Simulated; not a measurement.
An input:

```yaml
crystal:
  lattice:
    - [14.0, 0.0, 0.0]
    - [0.0, 14.4, 0.0]
    - [0.0, 0.0, 14.8]
  atoms:
    - { symbol: Co, position: [0.5, 0.5, 0.5], spin: 5.0 }
  symmetry: { detect: false, time_reversal: true }
hamiltonian:
  xc: r2scan
  pseudopotentials:
    kind: paw
    paw:
      Co: "pseudopotentials/Co.paw"
basis:
  ecutwfc: 500
  fft_grid_basis: typed
kpoints:
  mp_grid: { grid: [1, 1, 1], shift: [0, 0, 0] }
magnetization:
  spin_polarized: true
scf:
  occupations: { method: fermi_dirac, width: 0.01 }
output:
  write_density: true
  write_potential: true
  elf: true
  volumetric_format: npy
```

Output

```
Warning: where an SCF of this run starts from atoms to list the orders of its open shells, Co (site 0, from 0) starts with 3.00 μB on its 3d shell, in the place of the 5.00 μB that the deck gives it: its open shells can hold no more by Hund's first rule. To start from spheres of the given moment, type scf.initial_density.shell_occupations: []
Engine: dft, x86_64-unknown-linux-gnu
Pseudopotentials: kind: paw
Pseudopotential: Co, paw, valence charge 17, recommended cutoff 500 eV (meta_gga) 
Functional definition: r2SCAN
  parameter k0 = 0.174
  parameter k1 = 0.065
  parameter a1 = 4.9479
  exchange = r2scan_x(k0 = k0, k1 = k1, a1 = a1)
  correlation = r2scan_c
Crystal: 1 atoms, lattice volume = 2983.680 Å³
Basis set: ecut = 500 eV, 75747 PW (Γ), exchange–correlation on 432×432×432 points (64 copies of the dense FFT grid, shifted against one another)
Bands: 15, of which v1, the nominal top of the filled ones, is band 9 counted from 1 (8 counted from 0)
Symmetry: 1 space group operations
k-points: 1
Non-local potential: Co, projectors of the file, l = 0: 3, l = 1: 2, l = 2: 3, l = 3: 1
PAW form: soft (Blöchl's): semilocal exchange-correlation on the pseudo side does not see the compensation charge
PAW frozen core: Co, regenerated for the run's functional (the file was generated under x = pbe(κ = 0.804, μ = 0.2195149727645171), c = pbe(β = 0.06672455060314922))
PAW one-centre angular grid: Co, 590 points (default); XC on 160 Gauss nodes
Initial density: superposition of atomic densities (neutral atoms: chi_scale 0, normalization atom)
Starting moments: Σ|m| = 5 μB on 1 of 1 site
Initial wavefunctions: pseudopotential atomic-orbital guess
Functional: x = r2scan, c = r2scan; τ floored in thin density (d = 2e-4 eV/Å³)
SCF iter   1: F=—  HF=-5125.078751 eV  |F-HF|=—  |Δ(HF+E_count)|=         —  Δρ=4.00e-3 (↑2.73e-3 ↓4.00e-3)  dr2=9.31e-1  dr2_τ=2.64e-3  dr2_m=1.53e-2  M=3.000 μB ∫|m|=3.001 μB  β_m=1.00  ethr=3.10e-3  ⟨swp⟩=10.0  Hψ=217  notcnv=0
Mixer restart at iter 1: flushing history
SCF iter   2: F=—  HF=-5125.160084 eV  |F-HF|=—  |Δ(HF+E_count)|=   8.13e-2  Δρ=5.77e-4 (↑5.77e-4 ↓3.41e-4)  dr2=3.12e-2  dr2_τ=3.38e-3  dr2_m=1.09e-3  M=3.000 μB ∫|m|=3.008 μB  β_m=1.00  ethr=3.10e-3  ⟨swp⟩=4.0  Hψ=81  notcnv=0  defer=2  κ⁻¹=1.0e0(r=1)
SCF iter   3: F=—  HF=-5127.828231 eV  |F-HF|=—  |Δ(HF+E_count)|=         —  Δρ=6.92e-3 (↑2.56e-4 ↓6.92e-3)  dr2=2.40e-1  dr2_τ=1.45e-2  dr2_m=3.27e-1  M=3.000 μB ∫|m|=3.062 μB  β_m=1.00  ethr=1.84e-4  ⟨swp⟩=6.0  Hψ=76  notcnv=0  defer=2  κ⁻¹=1.0e0(r=1)
SCF iter   4: F=—  HF=-5126.646347 eV  |F-HF|=—  |Δ(HF+E_count)|=    1.18e0  Δρ=1.26e-3 (↑2.34e-4 ↓1.26e-3)  dr2=2.78e-2  dr2_τ=3.33e-4  dr2_m=1.42e-2  M=3.000 μB ∫|m|=3.098 μB  β_m=1.00  ethr=2.94e-4  ⟨swp⟩=6.0  Hψ=92  notcnv=0  defer=3  κ⁻¹=1.0e0(r=1)
SCF iter   5: F=—  HF=-5126.685600 eV  |F-HF|=—  |Δ(HF+E_count)|=   3.93e-2  Δρ=7.54e-4 (↑2.01e-4 ↓7.54e-4)  dr2=2.24e-2  dr2_τ=4.74e-4  dr2_m=3.12e-3  M=3.000 μB ∫|m|=3.117 μB  β_m=1.00  ethr=1.64e-4  ⟨swp⟩=5.0  Hψ=82  notcnv=0  defer=3  κ⁻¹=2.6e-2(r=2)
...
Mixer restart at iter 26: flushing history
SCF iter  27: F=—  HF=-5126.798055 eV  |F-HF|=—  |Δ(HF+E_count)|=   9.82e-4  Δρ=1.94e-4 (↑7.84e-5 ↓1.94e-4)  dr2=9.57e-4  dr2_τ=2.93e-5  dr2_m=1.39e-4  M=3.000 μB ∫|m|=3.081 μB  β_m=1.00  ethr=6.58e-6  ⟨swp⟩=6.5  Hψ=100  notcnv=0  defer=2  κ⁻¹=1.0e0(r=1)
SCF iter  28: F=—  HF=-5126.798948 eV  |F-HF|=—  |Δ(HF+E_count)|=   8.94e-4  Δρ=1.74e-4 (↑8.16e-5 ↓1.74e-4)  dr2=6.85e-4  dr2_τ=8.72e-6  dr2_m=1.29e-4  M=3.000 μB ∫|m|=3.079 μB  β_m=1.00  ethr=5.63e-6  ⟨swp⟩=5.0  Hψ=68  notcnv=0  defer=2  κ⁻¹=3.9e-3(r=2)
SCF iter  29: F=—  HF=-5126.800636 eV  |F-HF|=—  |Δ(HF+E_count)|=   1.69e-3  Δρ=1.76e-4 (↑7.59e-5 ↓1.76e-4)  dr2=6.61e-4  dr2_τ=7.94e-6  dr2_m=1.59e-4  M=3.000 μB ∫|m|=3.076 μB  β_m=1.00  ethr=4.03e-6  ⟨swp⟩=3.5  Hψ=57  notcnv=0  defer=2  κ⁻¹=6.1e-4(r=3)
SCF iter  30: F=—  HF=-5126.806168 eV  |F-HF|=—  |Δ(HF+E_count)|=   5.53e-3  Δρ=1.40e-4 (↑5.27e-5 ↓1.40e-4)  dr2=4.75e-4  dr2_τ=5.22e-6  dr2_m=1.02e-4  M=3.000 μB ∫|m|=3.065 μB  β_m=1.00  ethr=3.89e-6  ⟨swp⟩=6.0  Hψ=90  notcnv=0  defer=2  κ⁻¹=3.9e-4(r=4)
SCF iter  31: F=—  HF=-5126.811537 eV  |F-HF|=—  |Δ(HF+E_count)|=   5.37e-3  Δρ=5.97e-5 (↑4.61e-5 ↓5.97e-5)  dr2=1.14e-4  dr2_τ=2.20e-6  dr2_m=2.03e-5  M=3.000 μB ∫|m|=3.047 μB  β_m=1.00  ethr=2.79e-6  ⟨swp⟩=7.0  Hψ=114  notcnv=0  defer=2  κ⁻¹=3.4e-4(r=5)
SCF iter  32: F=—  HF=-5126.811550 eV  |F-HF|=—  |Δ(HF+E_count)|=   1.33e-5  Δρ=3.65e-5 (↑2.53e-5 ↓3.65e-5)  dr2=4.37e-5  dr2_τ=1.17e-6  dr2_m=4.88e-6  M=3.000 μB ∫|m|=3.045 μB  β_m=1.00  ethr=6.72e-7  ⟨swp⟩=6.0  Hψ=95  notcnv=0  defer=2  κ⁻¹=1.4e-4(r=6)
SCF iter  33: F=—  HF=-5126.811557 eV  |F-HF|=—  |Δ(HF+E_count)|=   6.78e-6  Δρ=2.59e-5 (↑1.42e-5 ↓2.59e-5)  dr2=1.91e-5  dr2_τ=5.01e-7  dr2_m=2.12e-6  M=3.000 μB ∫|m|=3.043 μB  β_m=1.00  ethr=2.57e-7  ⟨swp⟩=4.5  Hψ=78  notcnv=0  defer=2  κ⁻¹=1.0e-4(r=7)
SCF iter  34: F=—  HF=-5126.811547 eV  |F-HF|=—  |Δ(HF+E_count)|=   1.06e-5  Δρ=1.60e-5 (↑5.43e-6 ↓1.60e-5)  dr2=8.94e-6  dr2_τ=5.98e-8  dr2_m=9.40e-7  M=3.000 μB ∫|m|=3.045 μB  β_m=1.00  ethr=1.12e-7  ⟨swp⟩=6.0  Hψ=96  notcnv=0  defer=2  κ⁻¹=5.3e-5(r=8)
SCF iter  35: F=—  HF=-5126.811583 eV  |F-HF|=—  |Δ(HF+E_count)|=   3.64e-5  Δρ=8.10e-6 (↑1.98e-6 ↓8.10e-6)  dr2=1.74e-6  dr2_τ=1.91e-8  dr2_m=3.26e-7  M=3.000 μB ∫|m|=3.044 μB  β_m=1.00  ethr=5.26e-8  ⟨swp⟩=3.5  Hψ=72  notcnv=0  defer=2  κ⁻¹=4.8e-5(r=8)
SCF iter  36: F=—  HF=-5126.811589 eV  |F-HF|=—  |Δ(HF+E_count)|=   5.84e-6  Δρ=3.50e-6 (↑1.58e-6 ↓3.50e-6)  dr2=3.11e-7  dr2_τ=4.12e-9  dr2_m=3.84e-8  M=3.000 μB ∫|m|=3.044 μB  β_m=1.00  ethr=1.02e-8  ⟨swp⟩=3.5  Hψ=76  notcnv=0  defer=2  κ⁻¹=2.4e-5(r=8)
SCF iter  37: F=—  HF=-5126.811587 eV  |F-HF|=—  |Δ(HF+E_count)|=   2.13e-6  Δρ=2.19e-6 (↑1.09e-6 ↓2.19e-6)  dr2=1.05e-7  dr2_τ=1.76e-9  dr2_m=9.18e-9  M=3.000 μB ∫|m|=3.044 μB  β_m=1.00  ethr=1.83e-9  ⟨swp⟩=3.0  Hψ=78  notcnv=0  defer=2  κ⁻¹=4.3e-6(r=8)
SCF iter  38: F=—  HF=-5126.811585 eV  |F-HF|=—  |Δ(HF+E_count)|=   1.19e-6  Δρ=3.68e-6 (↑1.05e-6 ↓3.68e-6)  dr2=3.70e-7  dr2_τ=4.32e-9  dr2_m=5.71e-8  M=3.000 μB ∫|m|=3.044 μB  β_m=1.00  ethr=6.15e-10  ⟨swp⟩=3.0  Hψ=86  notcnv=0  defer=2  κ⁻¹=2.9e-6(r=8)
SCF iter  39: F=—  HF=-5126.811602 eV  |F-HF|=—  |Δ(HF+E_count)|=   1.61e-5  Δρ=1.77e-6 (↑6.91e-7 ↓1.77e-6)  dr2=6.18e-8  dr2_τ=1.25e-9  dr2_m=9.73e-9  M=3.000 μB ∫|m|=3.044 μB  β_m=1.00  ethr=6.15e-10  ⟨swp⟩=3.0  Hψ=78  notcnv=0  defer=2  κ⁻¹=1.9e-5(r=8)
SCF iter  40: F=—  HF=-5126.811605 eV  |F-HF|=—  |Δ(HF+E_count)|=   3.29e-6  Δρ=1.58e-6 (↑6.27e-7 ↓1.58e-6)  dr2=2.76e-8  dr2_τ=6.48e-10  dr2_m=1.41e-8  M=3.000 μB ∫|m|=3.044 μB  β_m=1.00  ethr=3.63e-10  ⟨swp⟩=3.5  Hψ=77  notcnv=0  defer=2  κ⁻¹=3.1e-5(r=8)
SCF iter  41: F=—  HF=-5126.811606 eV  |F-HF|=—  |Δ(HF+E_count)|=   1.51e-6  Δρ=1.24e-6 (↑5.38e-7 ↓1.24e-6)  dr2=1.57e-8  dr2_τ=6.25e-10  dr2_m=8.13e-9  M=3.000 μB ∫|m|=3.044 μB  β_m=1.00  ethr=1.62e-10  ⟨swp⟩=3.5  Hψ=72  notcnv=0  defer=2  κ⁻¹=2.9e-5(r=8)
SCF iter  42: F=—  HF=-5126.811608 eV  |F-HF|=—  |Δ(HF+E_count)|=   1.14e-6  Δρ=7.29e-7 (↑3.99e-7 ↓7.29e-7)  dr2=6.30e-9  dr2_τ=4.54e-10  dr2_m=1.59e-9  M=3.000 μB ∫|m|=3.044 μB  β_m=1.00  ethr=9.23e-11  ⟨swp⟩=4.0  Hψ=84  notcnv=0  defer=2  κ⁻¹=7.2e-5(r=8)
SCF iter  43: F=-5126.811609 eV  HF=-5126.811608 eV  |F-HF|=2.24e-7  |Δ(HF+E_count)|=   8.72e-7  Δρ=1.31e-6 (↑2.31e-7 ↓1.31e-6)  dr2=2.82e-8  dr2_τ=2.52e-10  dr2_m=1.18e-8  M=3.000 μB ∫|m|=3.044 μB  ethr=3.71e-11  ⟨swp⟩=17.0  Hψ=236  notcnv=0
SCF 1 converged in 43 iterations: F = -5126.811609 eV  dr2 = 2.82e-8
```

The run was cut off at its time limit.

Time and hardware: the run behind this was stopped at its time limit after 20 min of wall time on 4 threads of Intel Xeon Platinum 8259CL (Skylake/Cascade Lake). Launch command: `dft run input.yaml --threads 4 --pin off --max-ram 10240MiB --backend cpu --events-out ev --progress --plain --runs-dir out`. The host was shared, so the time is rough. The program was a development build.
